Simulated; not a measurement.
Method: DFT PBE, scalar-relativistic, plane waves, PAW. All cells share a 420 eV cutoff and Γ-centred k meshes spaced about 0.3 Å⁻¹ or finer (0.25 for metals, 2π included). No spin polarisation.

All energies are static (0 K, no zero-point motion).

Two relaxed structures of PC:

1.

Space group P-6m2 (No. 187). a = 2.896 Å, b = 2.896 Å, c = 16.154 Å, α = 90.00°, β = 90.00°, γ = 120.00°
| atom | site | symmetry | x | y | z |
| --- | --- | --- | --- | --- | --- |
| P | 2g | 3m. | 0.0000 | 0.0000 | 0.8979 |
| P | 2h | 3m. | 0.3333 | 0.6667 | 0.6021 |
| C | 2i | 3m. | 0.6667 | 0.3333 | 0.9519 |
| C | 2g | 3m. | 0.0000 | 0.0000 | 0.5481 |

2.

Space group R3m:H (No. 160). a = 2.896 Å, b = 2.896 Å, c = 24.215 Å, α = 90.00°, β = 90.00°, γ = 120.00°
| atom | site | symmetry | x | y | z |
| --- | --- | --- | --- | --- | --- |
| P | 3a | 3m | 0.3333 | 0.6667 | 0.2653 |
| P | 3a | 3m | 0.6667 | 0.3333 | 0.0681 |
| C | 3a | 3m | 0.6667 | 0.3333 | 0.3013 |
| C | 3a | 3m | 0.0000 | 0.0000 | 0.0321 |

**Question.** Which would you expect to be lower, and how large is the difference?

**Answer.** They are level within the accuracy (under 1 meV/atom apart). Cell 1 has space group P-6m2 (No. 187), 14.7 Å³/atom and a gap of 1.80 eV on its mesh; cell 2 has space group R3m (No. 160), 14.7 Å³/atom and a gap of 1.80 eV. Cell 1 and cell 2 both hold C–C pairs. Even the lower one lies +0.37 eV/atom against the reference forms of the elements (uncorrected), so neither is stable at this level. In cell 1, P on its first site is surrounded by 3 C at 1.89 Å; around P on its second site lie 3 C at 1.89 Å; C on its first site has 1 C at 1.55 Å and 3 P at 1.89 Å; 1 more site not described. In cell 2, P on its first site has 3 C at 1.89 Å; P on its second site is surrounded by 3 C at 1.89 Å; C on its first site has 1 C at 1.55 Å and 3 P at 1.89 Å; 1 more site not described. Both come from trial cells of a structure search, whose lowest cell (P-3m1, 15.0 Å³/atom) lies 17 meV/atom below the lower of the two.

Weakly bound directions are ill-defined at this level, which has no dispersion term (P-6m2, R3m), and this can change margins and order among such cells. Kohn–Sham gaps at this level usually fall short of measured ones. With atoms moved at random, cell 2 came back. Cell 1 had no clear such test and can be a saddle point. Some structure types and database cells were kept out of the candidates from the start, so a known form may be missing.

Timing: 3 of the runs behind this (PBE cell relaxation; inputs of 4 to 8 atoms) needed 4.5 s to 1.7 min of wall time each, on one thread of Intel Xeon 6975P-C (Granite Rapids). Launch command: `dft run input.yaml --threads 1 --pin off --max-ram 2560MiB --backend cpu --events-out ev --progress --plain --runs-dir out`. The hosts were shared, and the program was a development build.
